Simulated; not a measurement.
All numbers below come from an electronic-structure code, DFT PBE, scalar-relativistic, plane waves, PAW. All cells share a 420 eV cutoff and Γ-centred k meshes spaced at most about 0.3 Å⁻¹ (about 0.25 or finer for metals, 2π included). No spin polarisation.

All energies are static (0 K, no zero-point motion).

**Question.** Which of these relaxed structures of InReSb2Te is the lowest in energy?
A.

```cif
data_structure
_symmetry_space_group_name_H-M 'P3m1'
_symmetry_Int_Tables_number 156
_cell_length_a 3.8484
_cell_length_b 3.8484
_cell_length_c 10.9324
_cell_angle_alpha 90.000
_cell_angle_beta 90.000
_cell_angle_gamma 120.000
_cell_volume 140.22
loop_
_atom_site_label
_atom_site_type_symbol
_atom_site_symmetry_multiplicity
_atom_site_Wyckoff_symbol
_atom_site_fract_x
_atom_site_fract_y
_atom_site_fract_z
_atom_site_occupancy
In1 In 1 a 0.00000 0.00000 0.56521 1
Re1 Re 1 a 0.00000 0.00000 0.16484 1
Sb1 Sb 1 b 0.33333 0.66667 0.31371 1
Sb2 Sb 1 b 0.33333 0.66667 0.02631 1
Te1 Te 1 b 0.33333 0.66667 0.75740 1
```

B.

```cif
data_structure
_symmetry_space_group_name_H-M 'I4mm'
_symmetry_Int_Tables_number 107
_cell_length_a 5.3324
_cell_length_b 5.3324
_cell_length_c 9.2258
_cell_angle_alpha 90.000
_cell_angle_beta 90.000
_cell_angle_gamma 90.000
_cell_volume 262.33
loop_
_atom_site_label
_atom_site_type_symbol
_atom_site_symmetry_multiplicity
_atom_site_Wyckoff_symbol
_atom_site_fract_x
_atom_site_fract_y
_atom_site_fract_z
_atom_site_occupancy
In1 In 2 a 0.50000 0.50000 0.12444 1
Re1 Re 2 a 0.00000 0.00000 0.31556 1
Sb1 Sb 4 b 0.50000 0.00000 0.35537 1
Te1 Te 2 a 0.00000 0.00000 0.03050 1
```

C.

```cif
data_structure
_symmetry_space_group_name_H-M 'P-4m2'
_symmetry_Int_Tables_number 115
_cell_length_a 5.1216
_cell_length_b 5.1216
_cell_length_c 5.3919
_cell_angle_alpha 90.000
_cell_angle_beta 90.000
_cell_angle_gamma 90.000
_cell_volume 141.43
loop_
_atom_site_label
_atom_site_type_symbol
_atom_site_symmetry_multiplicity
_atom_site_Wyckoff_symbol
_atom_site_fract_x
_atom_site_fract_y
_atom_site_fract_z
_atom_site_occupancy
In1 In 1 c 0.50000 0.50000 0.50000 1
Re1 Re 1 b 0.50000 0.50000 0.00000 1
Sb1 Sb 2 g 0.00000 0.50000 0.06614 1
Te1 Te 1 d 0.00000 0.00000 0.50000 1
```

**Answer.** A. The next of these, C, lies 57 meV/atom higher. Forms: A P3m1; C P-4m2; B I4mm. Counting Sb or Te atoms around In and Re (for each partner element, those within 1.25 times its shortest distance or 1.15 times the sum of covalent radii, where it is the nearest in units of that sum or under 1.3; a plus sign parts groups by distance over the sum of covalent radii; the shortest distance is added where it exceeds 1.18 times the sum of covalent radii): A has In 3+3, Re 6; C has In 12 from 3.5 Å, Re 4; B has In 8 from 3.4 Å, Re 5. All come from invented guesses. The lowest form computed isn't among them: it has space group P3m1 (No. 156), 28.1 Å³/atom and lies 74 meV/atom below the best shown. Even the lowest of the cells shown lies +0.28 eV/atom against the elements.

For metals, differences of a few meV/atom aren't resolved. Spin–orbit coupling, which can matter for Re, Sb and Te, is left out. Cells relaxed within their symmetry can be saddle points. Some structure types and database cells were kept out of the candidates from the start, so a known form may be missing.
